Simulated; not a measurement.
# Ba4LiW2N7 — 14N nuclear quadrupole resonance

Cell: a structure deposited in the COD, ions relaxed with PBE at fixed cell.

Space group P2/c (No. 13); a = 10.4240, b = 6.4440, c = 17.2660 Å, β = 117.36°.

| site | Wyckoff | site symmetry | x | y | z |
| --- | --- | --- | --- | --- | --- |
| Ba1 | 4g | 1 | 0.2579 | 0.2788 | 0.0167 |
| Ba5 | 4g | 1 | 0.3037 | 0.8532 | 0.8793 |
| Ba9 | 4g | 1 | 0.1532 | 0.7715 | 0.0754 |
| Ba13 | 2f | 2 | 0.5000 | 0.9908 | 0.2500 |
| Ba15 | 2e | 2 | 0.0000 | 0.6940 | 0.2500 |
| Li | 4g | 1 | 0.3647 | 0.4634 | 0.2394 |
| W21 | 4g | 1 | 0.9525 | 0.7712 | 0.8460 |
| W25 | 4g | 1 | 0.5192 | 0.6703 | 0.0982 |
| N29 | 4g | 1 | 0.0196 | 0.4715 | 0.4096 |
| N33 | 4g | 1 | 0.0566 | 0.9884 | 0.9180 |
| N37 | 4g | 1 | 0.5741 | 0.9261 | 0.4343 |
| N41 | 4g | 1 | 0.2901 | 0.7210 | 0.3232 |
| N45 | 2e | 2 | 0.0000 | 0.2416 | 0.2500 |
| N47 | 4g | 1 | 0.7549 | 0.1862 | 0.3067 |
| N51 | 4g | 1 | 0.4309 | 0.5278 | 0.1531 |
| N55 | 2b | -1 | 0.5000 | 0.5000 | 0.0000 |

One atom of each set is listed.

The numbers come from a DFT calculation (r2SCAN, plane waves and PAW, scalar-relativistic, 500 eV cutoff, Γ-centred 3×5×2 k-points, Fermi–Dirac smearing 0.02 eV).

14N: I = 1, Q = 20.44 mb (year-2017 value). Static lattice, zero field.

Q: Predict the zero-field 14N lines of each site.

A: For I = 1 the lines are ν± = (3/4)|C_Q|(1 ± η/3) and ν₀ = |C_Q|η/2.

| site | atoms | V_zz (10²¹ V/m²) | C_Q (MHz) | η | line frequencies (MHz) |
| --- | --- | --- | --- | --- | --- |
| N29 | 4 | -2.93 | -1.45 | 0.91 | 0.657, 0.758, 1.41 |
| N33 | 4 | 2.70 | 1.34 | 0.69 | 0.462, 0.771, 1.23 |
| N37 | 4 | -2.01 | -0.993 | 0.75 | 0.373, 0.558, 0.932 |
| N41 | 4 | -3.57 | -1.76 | 0.55 | 0.488, 1.08, 1.57 |
| N45 | 2 | 0.25 | 0.122 | 0.88 | 0.0539, 0.0649, 0.119 |
| N47 | 4 | 2.78 | 1.37 | 0.96 | 0.657, 0.703, 1.36 |
| N51 | 4 | -2.80 | -1.38 | 0.81 | 0.563, 0.756, 1.32 |
| N55 | 2 | -0.79 | -0.390 | 0.86 | 0.168, 0.209, 0.377 |

At N41 V_zz points along its bond to W (within 5°).

The largest force is 0.5 eV/Å, so the atoms aren't at the calculated equilibrium and relaxing them would move these values. Without spin–orbit coupling the gradients at and beside W can be off by some per cent, at some sites by more.

Hardware: 4 threads of Arm Neoverse V1 (aarch64; 8 cores open to the job, memory cap 8.0 GiB, no GPU), a shared host with a load of 0.9 a core. Wall time 4.8 min, CPU time 18 min, peak memory 6.8 GiB.
